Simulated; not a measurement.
These are results of DFT PBE, scalar-relativistic, plane waves, PAW, not measurements. Settings: cutoff 420 eV, Γ-centred meshes spaced at most about 0.3 Å⁻¹, and about 0.25 Å⁻¹ or finer for metals (2π included), Gaussian smearing. Cells run with spin keep no moment; the others have no spin polarisation.

The zero of energy is the elements' standard structures at the same level; no fitted shifts are applied.

These are static total energies at zero pressure. For metals, differences of a few meV/atom aren't resolved. Weakly bound directions are ill-defined at this level, which has no dispersion term (P-6m2, P6_3/mmc), and this can change margins and order among such cells. Spin–orbit coupling, which can matter for Ta, is left out. The reference form of Se is held partly by dispersion forces, which this level lacks.

The competitors are the elements and 5 reference phases of this chemical system (from databases or known types: Ta2Se, Ta2Se3, TaSe, TaSe2, TaSe3), relaxed at the same level; other known phases may be missing.

Question: Find a crystal containing Ta and Se that lies within 0.1 eV/atom of the hull of database phases or under it, and is metallic.

Answer: TaSe2, space group P-6m2 (No. 187), at -0.819 eV/atom against the elements, with no gap on its mesh. Ta is surrounded by 6 Se at 2.61 Å; Se has 3 Ta at 2.61 Å.

```
CELL_PARAMETERS angstrom
3.47173 0.00000 0.00000
-1.73587 3.00661 0.00000
0.00000 0.00000 7.73311
ATOMIC_POSITIONS crystal
Ta 0.00000 0.00000 0.00000
Se 0.33333 0.66667 0.21672
Se 0.33333 0.66667 0.78328
```

The lowest competing phase:

| phase | space group | source | share of atoms | ΔE_f (eV/atom) |
| --- | --- | --- | --- | --- |
| TaSe2 | P6_3/mmc (No. 194) | Materials Project | 1.0000 | -0.821 |

The candidate lies level with it within the noise. The candidate matches no cell in the subsets of the Crystallography Open Database and the Materials Project at hand. The answer needn't be unique; the calculation gave this one.
